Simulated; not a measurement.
Method: DFT PBE, scalar-relativistic, plane waves, PAW. Cutoff 420 eV, Γ-centred meshes of about 0.25 Å⁻¹ or finer for metals and 0.3 Å⁻¹ for insulators (2π included), Gaussian smearing. No spin polarisation.

Structures of Si2Sb5Se, relaxed with PBE:

A.

```
Si Sb Se
1.0
    -4.20109    4.20109    3.09608
     4.20109   -4.20109    3.09608
     4.20109    4.20109   -3.09608
Si Sb Se
2 5 1
Cartesian
  4.2011 0.0000 1.5480
  0.0000 4.2011 1.5480
  5.7506 1.5019 0.0000
  2.6992 1.5495 3.0961
  1.5019 2.6516 0.0000
  -1.5495 2.6992 3.0961
  0.0000 0.0000 3.0961
  0.0000 0.0000 0.0000
```

B.

```
Si Sb Se
1.0
    -2.98133    2.98133    5.89470
     2.98133   -2.98133    5.89470
     2.98133    2.98133   -5.89470
Si Sb Se
2 5 1
Direct
  0.50000 0.00000 0.50000
  0.00000 0.50000 0.50000
  0.75000 0.25000 0.50000
  0.25000 0.75000 0.50000
  0.74611 0.74611 0.00000
  0.25389 0.25389 0.00000
  0.00000 0.00000 0.00000
  0.50000 0.50000 0.00000
```

With PBE the energies per atom relative to A are: B +61 meV.

Problem. What do the differences become with r2SCAN (500 eV) at these PBE geometries?

Solution. The order stays A < B.

| cell | group | coarse PBE screen (meV/atom, to 10) | PBE, fine mesh (meV/atom) | r2SCAN at the PBE cell (meV/atom) | r2SCAN pressure (GPa) | gap PBE (eV) | gap r2SCAN (eV) |
| --- | --- | --- | --- | --- | --- | --- | --- |
| A | I4/m | 0 | 0 | 0 | -1.0 | 0.00 | 0.00 |
| B | I4/mmm | 20 | 61 | 66 | -1.2 | 0.00 | 0.00 |

Energies count from A, gaps are read on the mesh, and pressure is positive in compression.

Even the lowest cell shown lies +0.16 eV/atom against the elements' standard structures at this level. These runs have no spin–orbit coupling, which can matter for Sb. A has imaginary phonons (to 44i cm⁻¹), so it is a saddle point at this level. Other cells relaxed within their symmetry can be saddle points.

Wall-clock times, where recorded: r2SCAN single point (2 runs, 8 atoms), 59 to 92 s each on one thread; PBE cell relaxation (2 runs, 8 atoms), 2.4 to 2.9 min each on one thread; PBE phonon run, 9.8 min on 3 threads. They ran on Intel Xeon Platinum 8175M (Skylake/Cascade Lake). Launch command of the longest: `dft run input.yaml --threads 3 --pin off --max-ram 7680MiB --backend cpu --events-out ev --progress --plain --runs-dir out`. Each time covers all that its run computed. The hosts were shared, so the times are rough. The program was a development build.
